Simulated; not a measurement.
This is a band-structure calculation with the program on a 5-atom cell of SrGeO₃ built on the cubic perovskite structure (relaxed group Pm-3m); the level of theory is PBE. The geometry is the r2SCAN minimum.

The input:
```yaml
crystal:
  lattice:
    - [3.8028193035, 0.0, 0.0]
    - [0.0, 3.8028193035, 0.0]
    - [0.0, 0.0, 3.8028193035]
  atoms:
    - { symbol: Sr, position: [0.0, 0.0, 0.0] }
    - { symbol: Ge, position: [0.5, 0.5, 0.5] }
    - { symbol: O, position: [0.5, 0.0, 0.5] }
    - { symbol: O, position: [0.5, 0.5, 0.0] }
    - { symbol: O, position: [0.0, 0.5, 0.5] }
kpoints:
  mp_grid: { grid: [6, 6, 6] }
  band_path:
    path:
      - [[0.0, 0.0, 0.0], [1.207203850309e-50, 0.5, 0.0], [0.5, 0.5, 0.0], [0.0, 0.0, 0.0], [0.5, 0.5, 0.5], [1.207203850309e-50, 0.5, 0.0]]
      - [[0.5, 0.5, 0.5], [0.5, 0.5, 0.0]]
    npoints: 10
hamiltonian:
  xc: pbe
scf:
  occupations: { method: fermi_dirac, width: 0.02 }
  n_extra_bands: 5
output:
  forces: true
  stress: true
  eigenvalues: true
```

Command: `dft run input.yaml --threads 2 --pin off --max-ram 29491MiB --backend cpu --events-out ev --progress --plain --runs-dir out`. Wall time 2.4 s on 2 threads of AMD EPYC 7R13 Processor (Zen 3) (shared host), load about 1.3 per core; peak host memory 0.35 GiB.

What the program printed (shortened):
```
Functional definition: PBE
Crystal: 5 atoms, lattice volume = 54.994 Å³
Basis set: ecut = 420 eV, 1045 PW (Γ)
Bands: 26, of which v1, the nominal top of the filled ones, is band 21 counted from 1 (20 counted from 0)
Symmetry: 48 space group operations
Space group: Pm-3m (ITA 221)
k-points: 20 of 216
preconditioner: auto → Resta (q_TF=auto, 2.608 Å⁻¹)  ε∞=3.4  [insulator: Δε(μ)=0.321 eV  σ=0.020 eV  ℏωp=32.5 eV]
SCF converged after 7 iterations
Free energy (F): -9544.851282 eV
Fermi energy:    11.012099 eV
--- Stress (GPa, compression-positive) ---
        6.980255       0.000000       0.000000
        0.000000       6.980255       0.000000
        0.000000       0.000000       6.980255
  P = ⅓ Tr σ = 6.9803 GPa (69.803 kbar)
--- Band table (eV; the first three rows and the last of 20) ---
  k-point 0: bands = […, 9.5409, 9.5409, 9.5409, 10.0809, 10.0809, 10.0809, 11.1472, 16.5013, 16.5013, 18.2212, …]
  k-point 1: bands = […, 9.2766, 9.2862, 9.3956, 9.3956, 9.9514, 9.9514, 12.3607, 16.9851, 17.0209, 18.7619, …]
  k-point 2: bands = […, 8.3269, 8.8460, 9.1876, 9.1876, 9.6548, 9.6548, 14.4057, 18.0618, 18.1299, 19.1121, …]
  k-point 19: bands = […, 7.8362, 9.2318, 9.2318, 10.8448, 10.8448, 10.8448, 16.9867, 16.9867, 16.9867, 20.7824, …]
```

The rows of the band table are 0: (0, 0, 0) = Γ, 1: (0, 0, 1/6), 2: (0, 0, 1/3), 19: (-1/2, -1/2, -1/2) = R.

Levels along the path, in eV from the valence top (v1 is the last filled band, c1 the first empty one):
```tsv
point	distance (1/Å)	v3	v2	v1	c1	c2	c3
Γ	0.00	-0.76	-0.76	-0.76	0.30	5.66	5.66
·	0.17	-1.16	-0.81	-0.81	0.85	5.84	5.86
·	0.33	-1.50	-0.95	-0.95	1.90	6.34	6.37
·	0.50	-1.63	-1.13	-1.13	3.14	7.02	7.04
·	0.66	-1.69	-1.30	-1.30	4.32	7.55	7.70
X	0.83	-1.70	-1.38	-1.38	4.87	7.76	7.98
·	0.99	-1.46	-1.38	-1.37	4.99	7.83	8.15
·	1.16	-1.69	-1.35	-0.91	5.35	8.02	8.66
·	1.32	-1.98	-1.36	-0.48	5.97	8.27	8.82
·	1.49	-1.91	-1.46	-0.20	6.84	8.52	8.52
M	1.65	-1.85	-1.64	-0.09	7.52	8.43	8.66
·	1.89	-2.02	-1.38	-0.27	6.28	8.26	8.75
·	2.12	-1.63	-1.29	-0.53	4.52	7.56	8.45
·	2.35	-1.29	-1.16	-0.69	2.77	6.75	7.03
·	2.59	-1.30	-0.86	-0.75	1.21	6.01	6.02
Γ	2.82	-0.76	-0.76	-0.76	0.30	5.66	5.66
·	3.11	-1.19	-0.79	-0.79	1.51	6.17	6.17
·	3.39	-0.89	-0.79	-0.79	3.36	7.21	7.21
·	3.68	-0.66	-0.66	-0.49	5.18	7.90	7.90
·	3.97	-0.31	-0.31	-0.14	6.16	6.90	6.90
R	4.25	0.00	0.00	0.00	6.14	6.14	6.14
·	4.49	-0.26	-0.24	-0.08	6.28	6.54	6.73
·	4.72	-0.74	-0.67	-0.33	6.25	7.42	7.91
·	4.95	-1.22	-1.04	-0.76	5.65	8.15	8.41
·	5.19	-1.56	-1.30	-1.29	5.09	7.92	8.19
X	5.42	-1.70	-1.38	-1.38	4.87	7.76	7.98
R	5.42	0.00	0.00	0.00	6.14	6.14	6.14
·	5.50	-0.04	-0.04	0.00	6.19	6.20	6.20
·	5.67	-0.34	-0.34	-0.02	6.55	6.60	6.60
·	5.83	-0.81	-0.81	-0.05	7.07	7.29	7.29
·	6.00	-1.33	-1.33	-0.08	7.46	8.09	8.09
·	6.16	-1.76	-1.64	-0.09	7.52	8.40	8.69
M	6.25	-1.85	-1.64	-0.09	7.52	8.43	8.66
```

With PBE the valence top lies at R and the conduction bottom at Γ, 0.30 eV higher; the smallest vertical gap, at Γ, is 1.07 eV. The mean pressure is +6.98 GPa (compression positive), so PBE would enlarge the cell's volume.

Spin-unpolarised throughout; all numbers are computed.

Spin-orbit coupling is left out.
